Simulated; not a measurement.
# How far is this BaBi3 from the hull?

These are results of an electronic-structure code, DFT PBE, scalar-relativistic, plane waves, PAW, not measurements. Settings: cutoff 420 eV, Γ-centred meshes spaced at most about 0.3 Å⁻¹, and about 0.25 Å⁻¹ or finer for metals (2π included), Gaussian smearing. No spin polarisation.

Formation energies are uncorrected and refer to the elements' standard structures at the same level.

All energies are static (0 K, no zero-point motion). These runs have no spin–orbit coupling, which can matter for Bi.

The competitors are the elements and 5 reference phases of this chemical system (from databases or known types: Ba11Bi10, Ba2Bi3, Ba4Bi3, Ba5Bi3, BaBi3), relaxed at the same level; other known phases may be missing.

The candidate was reached from: 4-, 6-connected net of one element, guests in its cages.

```
CELL_PARAMETERS angstrom
6.53994 0.00000 0.00000
0.00000 6.53994 0.00000
0.00000 0.00000 3.45560
ATOMIC_POSITIONS crystal
Ba 0.50000 0.50000 0.50000
Bi 0.00000 0.00000 0.00000
Bi 0.00000 0.50000 0.00000
Bi 0.50000 0.00000 0.00000
```

The lowest competing mixture at this composition:

```tsv
phase	space group	source	share of atoms	ΔE_f (eV/atom)
Bi	-	element	0.3750	0.000
Ba2Bi3	Immm (No. 71)	COD	0.6250	-0.791
```

Task: What are the hull's energy here, the candidate's formation energy and its margin?

Result: The hull lies at -0.494 eV/atom, the weighted sum of the last column. The candidate has -0.365 eV/atom, which is 129 meV/atom above it. The candidate matches no cell in the subsets of the Crystallography Open Database and the Materials Project at hand. It is metastable at best. Whether it is a true minimum wasn't tested by phonons.
